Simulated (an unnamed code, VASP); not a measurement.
## ZrS2: VASP beside the unnamed code

```xyz
3
Lattice="0.0000 3.2951 3.0670 3.2951 0.0000 3.0670 3.2951 3.2951 0.0000" Properties=species:S:1:pos:R:3 pbc="T T T"
Zr    0.0000    0.0000    0.0000
S     1.6476    1.6476    1.5335
S     4.9427    4.9427    4.6004
```

Change from the starting cell: epitaxial_xy strain +5.3%.

Alike in both runs: task single point; functional r2SCAN; k mesh 8 × 8 × 8; occupations fermi-dirac, width 0.02 eV; no spin polarisation.

|  | VASP | unnamed code |
| --- | --- | --- |
| version | VASP 6.6.1 | unnamed code |
| potentials or method | VASP PAW PBE potentials, release 64 (Zr_sv, S) | plane waves, PAW |
| plane-wave cutoff (eV) | 520 | 500 |
| valence electrons in the cell | 24 | 24 |

```csv
,VASP,unnamed code,unnamed code less VASP
pressure (GPa),-8.0,-7.9,+0.07
largest component of the traceless stress (GPa),7.85,7.85,+0.001
```

With one functional, cell and mesh, what is left measures potentials, basis and numerics.

Caveats: the PAW data sets were made with another functional, which shifts forces and pressure a little (VASP).
